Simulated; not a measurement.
MgSe as a honeycomb monolayer at its r2SCAN geometry, run in a plane-wave code at 3 levels of theory. The calculation is non-magnetic, and the structure need not be a phase that has been made.

The LDA input:
```yaml
crystal:
  lattice:
    - [4.2811156422, 0.0, 0.0]
    - [-2.1405578211, 3.7075549027, 0.0]
    - [0.0, 0.0, 24.6]
  atoms:
    - { symbol: Mg, position: [0.3333333333, 0.6666666667, 0.3333333333] }
    - { symbol: Se, position: [0.6666666667, 0.3333333333, 0.3333333333] }
  periodic: [true, true, false]
kpoints:
  mp_grid: { grid: [12, 12, 1] }
  band_path:
    path: [[0.0, 0.0, 0.0], [0.5, 0.0, 0.0], [0.3333333333, 0.3333333333, 0.0]]
    npoints: 1
hamiltonian:
  xc: lda
scf:
  occupations: { method: fixed }
  n_extra_bands: 4
output:
  forces: true
  stress: true
  eigenvalues: true
```

Main results, then, where recorded, the levels near the gap in eV from the Fermi energy (columns number the bands from 0), one row a point of the path (Γ, M, K):
```
Crystal: 2 atoms, lattice volume = 390.463 Å³
Symmetry: 12 space group operations
Space group: P-6m2 (ITA 187)
```
```
Basis set: ecut = 420 eV, 7625 PW (Γ)
k-points: 19 of 144 (time reversal used)
SCF converged after 6 iterations
Free energy (F): -7286.492199 eV
Fermi energy:    -5.910630 eV
--- 2D stress c σ (N/m, compression-positive) ---
       -0.673970       0.000000       0.000000
        0.000000      -0.673970       0.000000
        0.000000       0.000000       0.000000
  P = ½ c Tr σ = -0.6740 N/m
```
```tsv
band_8	band_9	band_10	band_11	band_12	band_13	band_14	band_15
-41.451	-11.276	-0.886	-0.507	-0.507	2.591	5.442	5.485
-41.452	-10.903	-2.944	-1.021	-0.112	4.047	4.576	7.079
-41.452	-10.853	-2.587	-2.036	0.000	4.865	6.290	6.384
```

With LDA the valence top lies at K and the conduction bottom at Γ, 2.59 eV higher; the smallest vertical gap, at Γ, is 3.10 eV.

Q: In the first input these blocks are replaced (the band path and keys that only write files left aside):
```yaml
hamiltonian:
  xc: pbe
scf:
  occupations: { method: fixed }
  n_extra_bands: 8
magnetization:
  noncollinear: true
  spin_orbit: true
```
What comes out?

A:
```
Basis set: ecut = 420 eV, 7625 PW (Γ)
k-points: 19 of 144 (time reversal used)
SCF converged after 7 iterations
Free energy (F): -7394.953452 eV
Fermi energy:    -5.679009 eV
--- 2D stress c σ (N/m, compression-positive) ---
        0.465528       0.000000       0.000000
        0.000000       0.465528       0.000000
        0.000000       0.000000       0.000000
  P = ½ c Tr σ = 0.4655 N/m
```
```tsv
band_16	band_17	band_18	band_19	band_20	band_21	band_22	band_23	band_24	band_25	band_26	band_27	band_28	band_29	band_30	band_31
-41.364	-41.364	-11.196	-11.196	-0.932	-0.932	-0.562	-0.562	-0.381	-0.381	2.799	2.799	5.284	5.284	5.347	5.347
-41.365	-41.365	-10.821	-10.821	-2.897	-2.897	-1.016	-1.016	-0.102	-0.102	4.229	4.229	4.700	4.700	7.114	7.114
-41.366	-41.365	-10.772	-10.771	-2.620	-2.466	-2.089	-1.913	-0.004	0.000	4.995	4.997	6.362	6.482	6.483	6.486
```
PBE+SOC gives an indirect gap of 2.80 eV, from K to Γ; the least direct gap is 3.18 eV at Γ. At this geometry PBE+SOC finds +0.47 N/m, compression counted positive: its own equilibrium area is larger.

Q: In the first input these blocks are replaced (the band path and keys that only write files left aside):
```yaml
hamiltonian:
  xc: r2scan
```
What comes out?

A:
```
Basis set: ecut = 500 eV, 9911 PW (Γ)
k-points: 19 of 144 (time reversal used)
SCF converged after 6 iterations
Free energy (F): -7406.719639 eV
Fermi energy:    -5.945097 eV
--- 2D stress c σ (N/m, compression-positive) ---
        0.005539       0.000000       0.000000
        0.000000       0.005539       0.000000
        0.000000       0.000000       0.000000
  P = ½ c Tr σ = 0.0055 N/m
```
```tsv
band_8	band_9	band_10	band_11	band_12	band_13	band_14	band_15
-42.572	-11.564	-0.859	-0.493	-0.493	3.504	5.877	5.961
-42.573	-11.174	-2.854	-1.000	-0.108	4.890	5.264	7.791
-42.573	-11.123	-2.471	-2.001	0.000	5.596	7.051	7.155
```
r2SCAN gives an indirect gap of 3.50 eV, from K to Γ; the least direct gap is 4.00 eV at Γ. The mean stress is close to zero (0.01 N/m).

Totals of different functionals, or with and without spin-orbit coupling, can't be compared.

Only the levels marked +SOC include spin-orbit coupling.

Time and hardware: 6 timed runs behind this (inputs of 2 atoms) took 5.5 to 20 s of wall time each (median 11 s), on 2 threads of AMD EPYC 7R13 (Zen 3), plus one NVIDIA H100 GPU for 3 of the runs. Among them: LDA single point, 5.5 s on 2 threads; r2SCAN relaxation, 7.7 s on one NVIDIA H100 GPU, with 2 threads; PBE band structure, 9 s on 2 threads; r2SCAN single point, 13 s on 2 threads; PBE relaxation, 13 s on one NVIDIA H100 GPU, with 2 threads. Each time covers all that its run computed. The hosts were shared with other jobs. The program was a development build.
